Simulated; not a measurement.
**SnS: relaxed-ion elastic tensor**

The calculation used DFT HSE06, scalar-relativistic, plane waves, PAW. Plane waves to 420 eV; Γ-centred k mesh 8×8×8; fixed occupations. No spin polarisation.

The cell is fixed (symmetry leaves no force on the atoms) and stands under 0.1 GPa:
```
CELL_PARAMETERS angstrom
0.00000 3.24330 3.24330
3.24330 0.00000 3.24330
3.24330 3.24330 0.00000
ATOMIC_POSITIONS crystal
Sn 0.00000 0.00000 0.00000
S 0.25000 0.25000 0.25000
```

The cell is the ideal cubic zincblende prototype; this isn't the usual structure of the compound.

(1) Give the relaxed-ion elastic constants (GPa, Voigt order xx yy zz yz xz xy, on the axes of the cell above).

(2) Is the crystal stable against homogeneous strain?

Results:

(1)
C11 = 38.9, C12 = 38.8, C13 = 38.8, C22 = 38.9, C23 = 38.8, C33 = 38.9, C44 = -15.4, C55 = -15.4, C66 = -15.4 GPa; the others vanish.

(2) No: the tensor has an eigenvalue of -15.4 GPa, so some strain lowers the energy.

Time and hardware: a run of the HSE06 elastic-constant calculation behind this (2 atoms in its input) needed 45 min (wall time) on 4 threads of Intel Xeon 6975P-C (Granite Rapids), with a peak memory of 5 GiB. The host was shared with other jobs. The program was a development build.
